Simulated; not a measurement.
PtS:

```
Pt S
1.0
     0.00000    2.66755    2.66755
     2.66755    0.00000    2.66755
     2.66755    2.66755    0.00000
Pt S
1 1
Cartesian
  2.6676 2.6676 2.6676
  0.0000 0.0000 0.0000
```

The cell comes from a database or a generator and needn't be the stable form of this composition.

| Quantity | Value |
| --- | --- |
| Program | unnamed code |
| Task | relaxation of cell and atoms |
| Functional | PBE0 |
| Potentials or basis | built-in PAW |
| Cutoff | 420 eV (not typed: the program's choice for these potentials) |
| k mesh | 5 × 5 × 5 |
| Occupations | fermi-dirac, width 0.05 eV |
| Spin | no spin polarisation |

At the start: volume 18.98 Å³/atom.

Question: Where does the relaxation end?

Answer: It ends after 6 steps and the volume is 15.60 Å³/atom (-17.8 %); space group Fm-3m (No. 225, to 0.05 Å).

The path:
| step | energy change (eV) | largest force (eV/Å) | volume (Å³) |
| --- | --- | --- | --- |
| 1 | 0.0000 | 0.0000 | 37.96 |
| 2 | -0.4859 | 0.0000 | 32.68 |
| 3 | -0.5114 | 0.0000 | 30.49 |
| 4 | -0.5197 | 0.0000 | 31.27 |
| 5 | -0.5199 | 0.0000 | 31.19 |
| 6 | -0.5179 | 0.0000 | 31.19 |

Final structure:
```
Pt S
1.0
     0.00000    2.49846    2.49846
     2.49846    0.00000    2.49846
     2.49846    2.49846    0.00000
Pt S
1 1
Direct
  0.50000 0.50000 0.50000
  0.00000 0.00000 0.00000
```

Caveat: the k mesh is coarse (spacing up to 0.41 Å⁻¹), so the values aren't converged, least of all with exact exchange; the volume moved by over 15 %; the plane-wave basis is chosen anew once the cell has moved, so the energies of steps on either side of that aren't comparable; the PAW data sets come from PBE, with cores solved anew for the run's functional, which leaves a small shift of forces and pressure.

Timing: the PBE0 cell relaxation behind this (2 atoms in its input) took 41 s of wall time on one NVIDIA H100 GPU, with 2 threads of AMD EPYC 7R13 (Zen 3). The host was shared with other jobs. The program was a development build.
